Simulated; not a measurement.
LaAs in the zincblende structure, relaxed with r2SCAN: 6 runs, each a calculation of independent-particle optics. It is cubic, F-43m (No. 216); conventional cell a = 6.800 Å, 39.31 Å³ an atom. La is surrounded by 4 As at 2.94 Å; As is surrounded by 4 La at 2.94 Å. Values at 0 K without nuclear motion; spin polarisation is off, and the phase may be a hypothetical one.

```xyz
2
Lattice="0.0000 3.4001 3.4001 3.4001 0.0000 3.4001 3.4001 3.4001 0.0000" Properties=species:S:1:pos:R:3 pbc="T T T"
La    0.0000    0.0000    0.0000
As    1.7001    1.7001    1.7001
```

On meshes this coarse, single peaks can be features of the mesh. No local fields, no excitons; the zone sum runs over the cells of the mesh, and ε∞ includes the bands left out of the spectrum. Up to four peaks are listed, those above 15 % of the tallest and inside the complete range; the four can differ from row to row. Rows marked drawn have settings drawn at random (some not listed).

```csv
functional,k mesh,broadening (eV),scissors (eV),range (eV),settings,direct gap on the mesh before scissors (eV),ε∞ xx,ε∞ yy,ε∞ zz,complete up to (eV),tallest peaks of mean ε₂ (eV)
PBE,6×6×6,0.1,0.00,0–13,chosen,1.47,9.27,9.27,9.27,13.0,3.05 4.15 5.15 5.95
r2SCAN,6×6×6,0.1,0.00,0–13,chosen,1.71,8.07,8.07,8.07,13.0,3.55 4.15 4.60 6.50
PBE,6×6×6,0.1,0.56 (to HSE06),0–13,chosen,1.47,8.10,8.10,8.10,13.0,3.60 4.70 5.70 6.50
r2SCAN,4×4×4,0.25,0.00,0–20,drawn,1.69,8.07,8.07,8.07,20.0,3.40 4.40 5.60 6.40
LDA,4×4×4,0.25,2.50,0–30,drawn,1.34,6.10,6.10,6.10,30.0,5.50 8.30
r2SCAN,4×4×4,0.03,1.50,2–30,drawn,1.69,6.14,6.14,6.14,30.0,5.10 5.65 6.10 8.00
```

Spin-orbit coupling is left out.

Timing: 6 timed runs behind this (inputs of 2 atoms) took 6.2 to 14 s of wall time each (median 8.5 s), on 4 threads of Arm Neoverse V1. Launch command: `dft run input.yaml --threads 4 --pin off --max-ram 3686MiB --backend cpu --events-out ev --progress --plain --runs-dir out`. The hosts were shared with other jobs. The program was a development build.
